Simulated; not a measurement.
## Structures of Zr2Ge: which is lowest?

Plane-wave DFT with scalar-relativistic PAW potentials, cutoff 420 eV, Γ-centred meshes chosen by cell and gap, Gaussian smearing with energies taken to zero width. Every cell was relaxed (cell and atoms) in a run of its own, within the symmetry of its start. Functional: PBE.

Relaxed structures (starts from databases or built by putting these elements on another compound's sites):
A. I4_1/amd, 6 atoms in the computed cell, a = 5.446 Å, c = 8.768 Å; sites (symmetry × multiplicity) Zr 2mm. × 8, Ge -4m2 × 4; start: built
B. Fm-3m, 3 atoms in the computed cell, a = 6.445 Å; sites (symmetry × multiplicity) Zr -43m × 8, Ge m-3m × 4; start: built
C. P4/mmm, 3 atoms in the computed cell, a = 4.346 Å, c = 3.608 Å; sites (symmetry × multiplicity) Zr mmm. × 2, Ge 4/mmm × 1; start: built

Problem. Rank them by energy. Could pressure change the order?

Solution.
| structure | group | E − E(lowest) (meV/atom) | V (Å³/atom) | gap on mesh (eV) |
| --- | --- | --- | --- | --- |
| B | Fm-3m | 0.0 | 22.31 | 0.00 |
| C | P4/mmm | 137 | 22.71 | 0.00 |
| A | I4_1/amd | 165 | 21.67 | 0.00 |

B is lowest, 137 meV/atom under C. The two lowest differ in volume by under 3 %, too little for a first-order estimate of what pressure does to that pair (other pairs aren't weighed here); with rigid cells even 3 % in favour of the higher one would need about 33 GPa. Other structures may lie lower than all of these, and vibrations aren't counted.

Timing: 3 timed runs behind this (PBE cell relaxation; inputs of 3 to 6 atoms) took 18 s to 3 min of wall time each, on one thread of Arm Neoverse V2 or Intel Xeon 6975P-C (Granite Rapids). Launch command: `dft run input.yaml --threads 1 --pin off --max-ram 2560MiB --backend cpu --events-out ev --progress --plain --runs-dir out`. The hosts were shared with other jobs. The program was a development build.
